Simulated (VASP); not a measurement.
Set up this calculation in VASP 6.6.1, as the native input.

```yaml
Task: single point
Functional: PBEsol
Potentials_or_basis: VASP PAW PBE potentials, release 64 (P_h)
Cutoff: 900 eV
k_mesh: 1 × 1 × 1
Occupations: gaussian, width 0.02 eV
Spin: no spin polarisation
Further_INCAR_settings: ALGO = Fast; EDIFF = 1e-06
```

The structure of P4 lies in POSCAR:

```
P
1.0
   12.0000000000      0.0000000000      0.0000000000
    0.0000000000     12.5000000000      0.0000000000
    0.0000000000      0.0000000000     13.0000000000
P
4
Direct
    0.5646300000      0.5620400000      0.5596500000
    0.5646300000      0.4379600000      0.4403500000
    0.4353700000      0.5620400000      0.4403500000
    0.4353700000      0.4379600000      0.5596500000
```

These files were run (other wordings do the same):

INCAR

```
PREC     = Accurate       # precision mode
ENCUT    = 900            # plane-wave cutoff, eV
EDIFF    = 1E-6           # SCF threshold, eV
ISMEAR   = 0              # smearing method
SIGMA    = 0.02           # smearing width, eV
LREAL    = F              # projectors in reciprocal space
LASPH    = T              # aspherical terms in the spheres
NELM     = 60             # most SCF steps
ALGO     = Fast           # electronic algorithm
ISIF     = 2              # what is computed and relaxed
LWAVE    = F              # write WAVECAR
LCHARG   = T              # write CHGCAR
GGA      = PS             # functional
LELF     = T              # ELF
LVHAR    = T
```

KPOINTS

```
regular mesh
0
Gamma
  1 1 1
```

Potentials or basis: VASP PAW PBE potentials, release 64 (P_h).

Command:

```bash
$ cat potpaw_PBE.64/P_h/POTCAR > POTCAR
$ mpirun -np 1 vasp_std > vasp.out
```

Results of the run:

```
Largest force                   : 0.066 eV/Å
Gap between the frontier levels : 4.99 eV
```

Caveat: the PAW data sets were made with another functional, which shifts forces and pressure a little.

It took 6 min on 1 thread of Intel(R) Xeon(R) Platinum 8559C (Emerald Rapids) (shared host), peak memory 2.7 GiB.
